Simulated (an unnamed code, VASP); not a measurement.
Two plane-wave programs on GaN

```xyz
2
Lattice="3.2067 0.0000 0.0000 -1.6033 2.7770 0.0000 0.0000 0.0000 28.0000" Properties=species:S:1:pos:R:3 pbc="T T T"
Ga    0.0000    1.8514   14.0000
N     1.6033    0.9257   14.0000
```

The cell was built by a generator and needn't be a form met in nature.

Alike in both runs: functional PBE; dispersion D3(BJ); k mesh 12 × 12 × 1; occupations gaussian, width 0.02 eV; no spin polarisation.

The unnamed code relaxed the structure, and its values are those at the end. VASP's run is a single point on that final structure, the one shown.

|  | VASP | unnamed code |
| --- | --- | --- |
| version | VASP 6.6.1 | unnamed code |
| potentials or method | VASP PAW PBE potentials, release 64 (Ga_d, N) | scalar-relativistic, plane waves, PAW |
| plane-wave cutoff (eV) | 520 | 420 |
| valence electrons in the cell | 18 | 18 |

|  | VASP | unnamed code | unnamed code less VASP |
| --- | --- | --- | --- |
| gap on the k mesh at the Fermi level (eV) | 2.19 | 2.18 | -0.002 |
| least direct gap on the mesh (eV) | 2.48 | 2.47 | -0.013 |

With one functional, cell and mesh, what is left measures potentials, basis and numerics.
